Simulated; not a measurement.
The cell was built from the zincblende type and relaxed in the same program; it needn't be a known or the stable phase. The listed cell was then made from it by scaling, straining or moving an atom.

An input for SiOs: DFT, PBE, all-electron LAPW, scalar-relativistic.

```yaml
crystal:
  lattice:
    - [0.0, 2.6877214025, 2.6877214025]
    - [2.6877214025, 0.0, 2.6877214025]
    - [2.6877214025, 2.6877214025, 0.0]
  atoms:
    - { symbol: Os, position: [0.0128886126, 0.0128886126, 0.0128886126] }
    - { symbol: Si, position: [0.25, 0.25, 0.25] }
kpoints:
  mp_grid: { grid: [11, 11, 11] }
scf:
  occupations: { method: fermi_dirac, width: 0.03 }
hamiltonian:
  xc: pbe
  pseudopotentials: { kind: all_electron, lapw: { basis_error: 0.001 } }
output:
  forces: true
  stress: true
  eigenvalues: true
```

The results part of the log:

```
SCF 1 converged in 10 iterations: F = -477316.720182 eV  dr2 = 8.57e-8
SCF converged after 10 iterations
Free energy (F): -477316.720182 eV
Harris-Foulkes:  -477316.720182 eV  (|F-HF|=1.64e-8)
Internal energy: -477316.717872 eV  (E = F + TS)
E sigma→0 (E₀):  -477316.719027 eV
Entropy (-TS):   -0.002309 eV (-1.155 meV/atom)
Fermi energy:    13.986237 eV
--- Per-component energies (eV) ---
  E_band       = -6533.185120
  E_kinetic    = 537224.350478
  E_xc         = -9827.103684
  E_electrostatic = -1004713.964667  (all electrons and nuclei)
  E_smearing   = -0.002309  (= −TS)
  E_closure    = -0.000000  (closes the sum)
  E_atoms      = -477301.768185  (free atoms, spherical and without spin; not in F)
  Σ components = -477316.720182   (vs F -477316.720182, Δ=0.00e0)
  Basis errors (estimates in eV, not in F): energy 4.5e-4 per atom: plane waves 4.1e-4 (2.4e-4 summed), levels above the bands 1.9e-140, relativity 4.2e-8, radial functions 4.2e-5, core shells 2.0e-7; eigenvalues (radial functions only) 8.2e-7; not estimated: angular momenta, meshes, grids; target (lapw.basis_error) 1.0e-3; muffin-tin radii Si 0.981 Å, Os 1.227 Å
--- Forces (eV/Å), atoms counted from 1 ---
  atom   1  Os    -1.22386150    -1.22386150    -1.22386150
  atom   2  Si     1.22386297     1.22386297     1.22386297
  max |Σ_I F_I| component: 1.47e-6 eV/Å
--- Stress (GPa, compression-positive) ---
        1.065799       5.907265       5.907265
        5.907265       1.065799       5.907265
        5.907265       5.907265       1.065799
  P = ⅓ Tr σ = 1.0658 GPa (10.658 kbar)
--- Band table (eV; the first three rows and the last of 146) ---
  k-point 0: bands = ["-450.2132", "-450.1926", "-450.1926", "-251.7450", "-251.7313", "-251.7313", "-251.7056", "-251.7056", "-118.8011", "-74.8442", "-74.8442", "-74.8247", "-70.7083", "-31.3096", "-31.2902", "-31.2902", "-31.2723", "-31.2684", "-31.2684", "-31.2642", "-30.2760", "-30.2011", "-30.2011", "4.3434", "10.7837", "10.9918", "10.9918", "13.2284", "13.2284", "20.5900", "21.4340", "21.4340", "22.3294", "23.2344", "23.5242"]
  k-point 1: bands = ["-450.2132", "-450.1926", "-450.1926", "-251.7450", "-251.7313", "-251.7313", "-251.7056", "-251.7056", "-118.8011", "-74.8442", "-74.8442", "-74.8247", "-70.7083", "-31.3096", "-31.2903", "-31.2903", "-31.2723", "-31.2684", "-31.2684", "-31.2642", "-30.2766", "-30.2029", "-30.2014", "4.4660", "10.8062", "10.9460", "11.0267", "13.2009", "13.2148", "20.4079", "20.9654", "21.4262", "22.0952", "23.2650", "23.5008"]
  k-point 2: bands = ["-450.2132", "-450.1926", "-450.1926", "-251.7450", "-251.7313", "-251.7313", "-251.7056", "-251.7056", "-118.8011", "-74.8442", "-74.8442", "-74.8248", "-70.7081", "-31.3096", "-31.2903", "-31.2903", "-31.2724", "-31.2684", "-31.2684", "-31.2642", "-30.2782", "-30.2079", "-30.2023", "4.8160", "10.6777", "11.0269", "11.1031", "13.1589", "13.2207", "18.7459", "20.9964", "21.2013", "21.6776", "23.2890", "23.5998"]
  k-point 145: bands = ["-450.2132", "-450.1926", "-450.1926", "-251.7450", "-251.7313", "-251.7313", "-251.7056", "-251.7056", "-118.8011", "-74.8442", "-74.8442", "-74.8254", "-70.7070", "-31.3094", "-31.2905", "-31.2905", "-31.2723", "-31.2683", "-31.2683", "-31.2643", "-30.3029", "-30.2068", "-30.2056", "6.5953", "10.3359", "11.4715", "11.6362", "13.2754", "13.4964", "13.8623", "18.1814", "18.4870", "21.3534", "24.6264", "24.9019"]
```

Time and hardware: the run behind this (2 atoms in its input) took 1.9 min of wall time on one thread (processor not recorded). The program was a development build.
